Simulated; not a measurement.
# RbBr: a single-point run

Wanted: a converged single-point run for RbBr, and a check of what comes out. The structure is shown as the input types it. The cell is built on a prototype (CsCl type) and needn't be the phase found in nature.

Program: an electronic-structure code. Level of theory: density functional or hybrid calculation with the settings of its input, plane waves (as first typed). These are calculated values, not measurements.

8 further runs of the same task are left out: 8 that didn't finish.

## (1) Starting point

The structure is cubic, space group Pm-3m (No. 221). Conventional cell: a = 4.128 Å, b = 4.128 Å, c = 4.128 Å, α = 90.00°, β = 90.00°, γ = 90.00°. Rb (site symmetry m-3m) has 8 Br at 3.57 Å as nearest neighbours. Br (site symmetry m-3m) has 8 Rb at 3.57 Å as nearest neighbours.

As a file:

```
Rb Br
1.0
     4.12793    0.00000    0.00000
     0.00000    4.12793    0.00000
     0.00000    0.00000    4.12793
Rb Br
1 1
Cartesian
  0.0000 0.0000 0.0000
  2.0640 2.0640 2.0640
```

## (2) The run

Contents of input.yaml:

```yaml
crystal:
  lattice:
    - [4.1279266522, 0.0, 0.0]
    - [0.0, 4.1279266522, 0.0]
    - [0.0, 0.0, 4.1279266522]
  atoms:
    - { symbol: Rb, position: [0.0, 0.0, 0.0] }
    - { symbol: Br, position: [0.5, 0.5, 0.5] }
kpoints:
  mp_grid: { grid: [4, 4, 4] }
hamiltonian:
  xc: pbe
scf:
  occupations: { method: fixed }
  n_extra_bands: 4
  mixing: { beta: 0.005 }
  max_iter: 51
output:
  forces: true
  stress: true
  eigenvalues: true
```

The run is started by

```console
dft run input.yaml --threads 4 --pin off --max-ram 3686MiB --backend cpu --events-out ev --progress --plain --runs-dir out
```

**Question.** How will this run end, and is anything wrong with its input?

The program finished normally. That alone doesn't make the input a sound one.

In the input, scf.mixing.beta is 0.005. What could go wrong: mixing too weak. Here it converged all the same; such a setting changes the road, not the converged state.

Run again and compare: delete scf.mixing.beta (the default then holds).

Of two timed runs behind this (inputs of 2 atoms), the shorter took 0.34 s of wall time and the longer 0.57 s, on 4 threads (processor not recorded). Among them: PBE single point, 0.34 s. The program was a development build.
